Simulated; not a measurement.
Level of theory: DFT PBE, scalar-relativistic, plane waves, PAW. Settings: cutoff 420 eV, Γ-centred meshes spaced at most about 0.3 Å⁻¹, and about 0.25 Å⁻¹ or finer for metals (2π included), Gaussian smearing. No spin polarisation.

These are static total energies at zero pressure.

Question: Which of these relaxed structures of Bi₂Pb₃ is the lowest in energy?
A. Space group P-1 (No. 2), triclinic, a = 4.626 Å, b = 5.064 Å, c = 7.827 Å, α = 85.2°, β = 78.7°, γ = 89.9°. Bi is surrounded by 5 Pb at 3.25–3.39 Å, 1 Bi at 3.39 Å and 2 Pb at 3.61–3.63 Å; around Pb on a site of symmetry 1 lie 3 Bi at 3.25–3.37 Å, 3 Pb at 3.33–3.60 Å and 2 Bi at 3.61–3.63 Å; Pb on a site of symmetry -1 has 4 Pb at 3.33–3.46 Å and 4 Bi at 3.39 Å.
B. Space group P6_3/mmc (No. 194), hexagonal, a = 5.600 Å, c = 12.786 Å. Bi is surrounded by 1 Bi at 3.24 Å and 9 Pb at 3.60–3.62 Å; Pb on a site of symmetry -6m2 is surrounded by 3 Pb at 3.23 Å and 6 Bi at 3.62 Å; Pb on a second site of symmetry -6m2 is surrounded by 5 Pb at 3.20–3.23 Å and 6 Bi at 3.62 Å; around Pb on a site of symmetry -3m lie 2 Pb at 3.20 Å and 6 Bi at 3.60 Å.
C. Space group R32 (No. 155), trigonal, a = 8.225 Å, c = 10.439 Å. Around Bi lie 6 Pb at 3.23–3.33 Å; Pb is surrounded by 4 Bi at 3.23–3.33 Å and 4 Pb at 3.64–3.67 Å.
D. Space group P-6m2 (No. 187), hexagonal, a = 4.801 Å, c = 10.251 Å. Bi has 1 Bi at 3.15 Å, 3 Pb at 3.16 Å and 1 Pb at 3.55 Å; Pb on a site of symmetry 3m is surrounded by 3 Bi at 3.16 Å and 3 Pb at 3.44 Å; around Pb on a site of symmetry -6m2 lie 6 Pb at 3.44 Å and 2 Bi at 3.55 Å.

Answer: A. The next of these, C, lies 37 meV/atom higher. Counting all near atoms (those within 1.25 times the shortest distance at each site; a plus sign parts nearer from farther groups; a slash parts the counts of unlike sites): A has Bi 8, Pb 8; C has Bi 6, Pb 8; B has Bi 1+9, Pb 2+6/3+6/5+6; D has Bi 4+1, Pb 6/8. Origin: A, invented, then shaken at random and relaxed again; B, C and D, invented. Even the lowest of the cells shown lies +0.07 eV/atom against the elements.

For metals, differences of a few meV/atom aren't resolved. Spin–orbit coupling, which can matter for Bi and Pb, is left out. Cells relaxed within their symmetry can be saddle points. Some candidate types were left out of the draw beforehand, so a known form may be missing.
